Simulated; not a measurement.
MgF2 built on the fluorite prototype was put through the program (plane waves). The cell was relaxed with r2SCAN and then strained (uniaxial -3.58 % along x, other directions held), with the atoms relaxed again with r2SCAN; k points keep the names of the unstrained zone.

The cell given to it:
```xyz
3
Lattice="0.0000 2.4613 2.4613 2.3732 0.0000 2.4613 2.3732 2.4613 0.0000" Properties=species:S:1:pos:R:3 pbc="T T T"
Mg    0.0000    0.0000    0.0000
F     1.1866    1.2307    1.2307
F     3.5598    3.6920    3.6920
```

What the program printed (shortened):
```
scf.n_extra_bands = 4 over 12 filled bands (N_el = 24.0): the run solves 16 bands
Functional definition: HSE06
Crystal: 3 atoms, lattice volume = 28.755 Å³
Basis set: ecut = 420 eV, 535 PW (Γ)
Bands: 16, of which v1, the nominal top of the filled ones, is band 12 counted from 1 (11 counted from 0)
Symmetry: 16 space group operations
Space group: I4/mmm (ITA 139)
k-points: 30 of 216
[warm-up without exact exchange]
SCF 1 stopped early in 2 iterations: F = -3544.980998 eV  dr2 = 3.91e-5
[exact exchange on]
Exchange kernel: α = 0.2500, screened, ω = 0.2079 Å⁻¹, Wigner–Seitz truncation, v(0) = 1044.8633 eV·Å³, q-mesh 6×6×6
SCF 2 stopped early in 6 iterations: F = -3545.095910 eV  dr2 = 1.16e-6
hybrid outer 1: dexx = +5.597e-3 eV, tail = 4.40e-5 eV
SCF 3 converged in 3 iterations: F = -3545.096083 eV  dr2 = 6.96e-9
hybrid outer 2: dexx = +2.382e-7 eV, tail = 3.33e-8 eV, Δε = 2.44e-3 eV
hybrid SCF converged: 2 outer / 9 inner (+2 warm-up)
Free energy (F): -3545.096083 eV
Fermi energy:    3.175177 eV
--- Forces (eV/Å), atoms counted from 1 ---
  atom   1  Mg      0.00000      0.00000      0.00000
  atom   2  F       0.00000      0.00000      0.00000
  atom   3  F       0.00000      0.00000      0.00000
--- Stress (GPa, compression-positive) ---
       12.783047       0.000000       0.000000
        0.000000       2.102732       0.000000
        0.000000       0.000000       2.102732
  P = ⅓ Tr σ = 5.6628 GPa (56.628 kbar)
--- Band table (eV; the first three rows and the last of 30) ---
  k-point 0: bands = […, -0.2236, -0.0009, -0.0009, 2.0873, 2.0873, 2.5314, 11.9270, 20.6497, 20.6712, 20.6712]
  k-point 1: bands = […, -0.1304, 0.0438, 0.0848, 1.6645, 1.8772, 2.2181, 12.8846, 19.8745, 21.1609, 21.1705]
  k-point 2: bands = […, -0.0003, 0.3286, 0.3516, 0.8228, 1.3700, 1.5857, 15.0045, 18.7287, 22.4408, 22.4986]
  k-point 29: bands = […, -1.8138, -1.0894, -0.0850, 1.7696, 2.5202, 2.7751, 17.4402, 19.0407, 19.4415, 21.8501]
```

The file bands.tsv (bands near the Fermi energy, numbered from 0, rounded):
```tsv
# k_distance	band_7	band_8	band_9	band_10	band_11	band_12	band_13	band_14	band_15
# fermi_ev = 3.175177
# [0, 0, 0] at k_distance = 0.000000
# [0.5, 0, 0.5] at k_distance = 1.276376
# [0.625, 0.25, 0.625] at k_distance = 1.736097
# [0.375, 0.375, 0.75] at k_distance = 2.537179
# [0.5, 0.5, 0.5] at k_distance = 3.323708
# [0.5, 0.25, 0.75] at k_distance = 4.226242
# [0, 0.5, 0.5] at k_distance = 5.664027
# levels_relative_to = fermi_ev
0.000	-3.176	-3.176	-1.088	-1.088	-0.644	8.752	17.474	17.496	17.496
1.276	-4.102	-3.866	-0.763	-0.347	-0.285	13.672	15.191	15.948	20.681
1.736	-3.878	-3.583	-1.256	-0.906	-0.412	14.153	15.815	16.423	19.002
2.537	-3.878	-3.583	-1.256	-0.906	-0.412	14.153	15.815	16.423	19.002
3.324	-2.879	-2.404	-2.341	-2.319	-2.244	13.595	14.479	20.500	20.556
4.226	-4.588	-2.367	-2.367	-0.581	-0.477	14.501	15.810	17.374	17.374
5.664	-4.054	-4.054	-0.664	-0.664	0.000	13.313	15.075	16.378	20.749
```
In order the rows are Γ, X, U, K, L, W, X.

Q: Write the input file that gave this output.

A:
```yaml
crystal:
  # lattice and atoms as above
kpoints:
  mp_grid: { grid: [6, 6, 6] }
  band_path:
    path:
      - [0.0, 0.0, 0.0]
      - [0.5, 0.0, 0.5]
      - [0.625, 0.25, 0.625]
      - [0.375, 0.375, 0.75]
      - [0.5, 0.5, 0.5]
      - [0.5, 0.25, 0.75]
      - [0.0, 0.5, 0.5]
    npoints: 1
hamiltonian:
  xc: hse06
scf:
  occupations: { method: fixed }
  n_extra_bands: 4
output:
  forces: true
  stress: true
  eigenvalues: true
```
The exchange loop shows exact exchange. A single point prints forces and stress when the output block asks for them. Not every key shows in the log; this is the file that was used.

Run as `dft run input.yaml --threads 4 --pin off --max-ram 3686MiB --backend cpu --events-out ev --progress --plain --runs-dir out`. Wall time 9.7 s on 4 threads of Intel(R) Xeon(R) 6975P-C (Granite Rapids), with other jobs on the host, load about 0.5 per core; peak host memory 0.76 GiB.

Note: simulated data, non-magnetic, for a generated structure that need not be the stable one.

The program warns that its thresholds are loose for a hybrid's stress.
